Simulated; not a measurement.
Put Lu₅F in I4/mmm (No. 139): Lu on 8h and 2b; F on 2a.

The calculation used DFT PBE, scalar-relativistic, plane waves, PAW. Cutoff 420 eV, Γ-centred mesh, Gaussian smearing, no spin polarisation.

Energies over the elements count from the elements' standard structures at the same level (F₂ as a molecule), with no fitted energy shifts.

Question: Which cell and coordinates does it relax to?

Answer:

Space group I4/mmm (No. 139). a = 7.836 Å, b = 7.836 Å, c = 5.954 Å, α = 90.00°, β = 90.00°, γ = 90.00°
| atom | site | symmetry | x | y | z |
| --- | --- | --- | --- | --- | --- |
| Lu | 8h | m.2m | 0.7136 | 0.7136 | 0.5000 |
| Lu | 2b | 4/mmm | 0.0000 | 0.0000 | 0.5000 |
| F | 2a | 4/mmm | 0.0000 | 0.0000 | 0.0000 |

Around Lu on a site of symmetry m2m lie 1 F at 2.37 Å, 5 Lu at 3.08–3.35 Å and 2 Lu at 3.80 Å; around Lu on a site of symmetry 4/mmm lie 2 F at 2.98 Å, 4 Lu at 3.17 Å and 8 Lu at 3.80 Å; F has 4 Lu at 2.37 Å and 2 Lu at 2.98 Å. Another local minimum with the same sites may exist.

Question: Where does its energy lie, and is it a metal?

Answer: The formation energy is −0.04 eV/atom and the gap on the 8×8×8 mesh of the 6-atom cell is 0 eV (a metal).

The last run used Gaussian smearing of 0.10 eV. For metals, differences of a few meV/atom aren't resolved. A structure relaxed within its symmetry needn't be a true minimum. Another cell of Lu5F relaxed alike, in P-62m, lies 109 meV/atom lower, so this cell isn't the stable form at this level.

Wall time of the runs with 6 atoms in the input, where recorded: PBE single point, 27 s; PBE cell relaxation (3 runs), 5.5 to 9.3 min each. They ran on one thread of Arm Neoverse N1. Launch command: `dft run input.yaml --threads 1 --pin off --max-ram 2560MiB --backend cpu --events-out ev --progress --plain --runs-dir out`. Each time covers all that its run computed. The hosts were shared with other jobs. The program was a development build.
